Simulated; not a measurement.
**A plane-wave run on SrTiO3**

Input file of the program:

```yaml
crystal:
  lattice:
    - [3.941094, -0.000128, 0.033229]
    - [-0.000128, 3.946389, -0.034099]
    - [0.03338, -0.034254, 3.979944]
  atoms:
    - { symbol: Sr, position: [0.980723, 0.035947, 0.008728] }
    - { symbol: Ti, position: [0.479731, 0.511891, 0.498084] }
    - { symbol: O, position: [0.507002, 0.456737, 0.012677] }
    - { symbol: O, position: [0.508318, 0.99172, 0.501501] }
    - { symbol: O, position: [0.049889, 0.494693, 0.503043] }
kpoints:
  mp_grid: { grid: [5, 5, 5], shift: [0.5, 0.0, 0.0] }
magnetization:
  spin_polarized: true
scf:
  occupations: { method: methfessel_paxton, width: 0.0293 }
  lower_state_search: "off"
  max_iter: 200
hamiltonian:
  pseudopotentials: { kind: paw }
  xc: r2scan
basis:
  ecutwfc: 500
  fft_grid_basis: typed
output:
  forces: true
  stress: true
  eigenvalues: true
  bader: true
  populations: true
  elf: true
  write_potential: true
  volumetric_format: npy
  dos:
    e_range: [-12, 8]
    de: 0.05
    projected: { site_lists: { O: [O], Sr: [Sr], Ti: [Ti] } }
checkpoint:
  read: saved_state
```

The run starts from an earlier solution of this cell. The state carries no moments; the state need not be the lowest.

Parts of the output:

```
band count auto-derived: 26 (N_el = 40.0; filled up to band 20; 25 by the electrons, moments and atoms)
Pseudopotentials: kind: paw
Pseudopotential: Sr, paw, valence charge 10, recommended cutoff 500 eV (meta_gga), Sr.paw
Pseudopotential: Ti, paw, valence charge 12, recommended cutoff 500 eV (meta_gga), Ti.paw
Pseudopotential: O, paw, valence charge 6, recommended cutoff 500 eV (meta_gga), O.paw
Functional definition: r2SCAN
  exchange = r2scan_x(k0 = k0, k1 = k1, a1 = a1)
  correlation = r2scan_c
Crystal: 5 atoms, lattice volume = 61.891 Å³
Basis set: ecut = 500 eV, 1567 PW (Γ), exchange–correlation on 120×120×120 points (64 copies of the dense FFT grid, shifted against one another)
Bands: 26, of which v1, the nominal top of the filled ones, is band 20 counted from 1 (19 counted from 0)
Symmetry: 1 space group operations
Space group: P1 (ITA 1), of the structure as read, at distance tolerance 4.0e-5 Å
k-points: 63 of 125 (time reversal used)
Initial density: read from a saved state, or passed on in memory by an earlier SCF of this step, an earlier step, the calling program or the single point that the run made first
Functional: x = r2scan, c = r2scan; τ floored in thin density (d = 2e-4 eV/Å³)
Magnetization: 0.0000 μB (20.0000 up, 20.0000 down)
Absolute magnetization: 0.0000 μB (∫|ρ↑−ρ↓|)
Spin contamination: 0.0000 ħ² per cell (⟨S²⟩ above its minimum at these occupations)
Per-site moments (μB) at R_I (Å): [(0.0, 1.0307), (0.0, 0.6993), (0.0, 0.8010), (0.0, 0.7824), (0.0, 0.6993)]
Free energy (F): -7774.3449 eV
Harris-Foulkes:  -7774.3449 eV  (|F-HF|=8.57e-9)
Internal energy: -7774.3449 eV  (E = F + TS)
E sigma→0 (E₀):  -7774.3449 eV
Fermi energy:    10.5375 eV
--- Per-component energies (eV) ---
  E_band       = -260.9926
  E_kinetic    = 1052.6047
  E_local      = -2491.6262  (includes V_loc(G=0)·N_el)
  E_nonlocal   = 345.4383
  E_hartree    = 878.1427
  E_xc         = -481.2761
  E_vxc        = -634.1549  (∫ρ·V_xc dr)
  E_paw        = -4250.1284  (= ΣΔE_a)
  E_vpaw       = -328.8670  (= ΣTr[D̂ρ^β])
  E_aug_tail   = 0.0031  (compensation charges beyond the density's cutoff)
  E_vtau       = 39.3264  (kinetic-family band-sum trace: ∫τ·v_τ [+ j·A + Jᵃ·Aᵃ] dr)
  E_ewald      = -2827.0076
  E_core_change = -0.4953  (= ΣΔE_core)
  E_smearing   =  0.0000  (= −TS)
--- Stress (GPa, compression-positive) ---
       10.8300      -1.0731      -2.0275
       -1.0731      -0.9146       1.7776
       -2.0275       1.7776      -4.6004
  P = ⅓ Tr σ = 1.7717 GPa (17.717 kbar)
--- Bader charges: 5 sites ---
  site symbol  charge [e]  shift [e]    m [muB]
     0     Sr      1.6338     0.0000     0.0000
     1     Ti      2.2911     0.0064     0.0000
     2      O     -1.3487     0.0008     0.0000
     3      O     -1.3346     0.0012     0.0000
     4      O     -1.2417     0.0045     0.0000
```

Origin: a cell with some sites substituted, so it need not be a known compound. Caveats: the input typed no starting moments; atoms or cell far from equilibrium.

Run time: the run behind this (5 atoms in its input) needed 65 s of wall time on one thread (processor not recorded). The program was a development build.
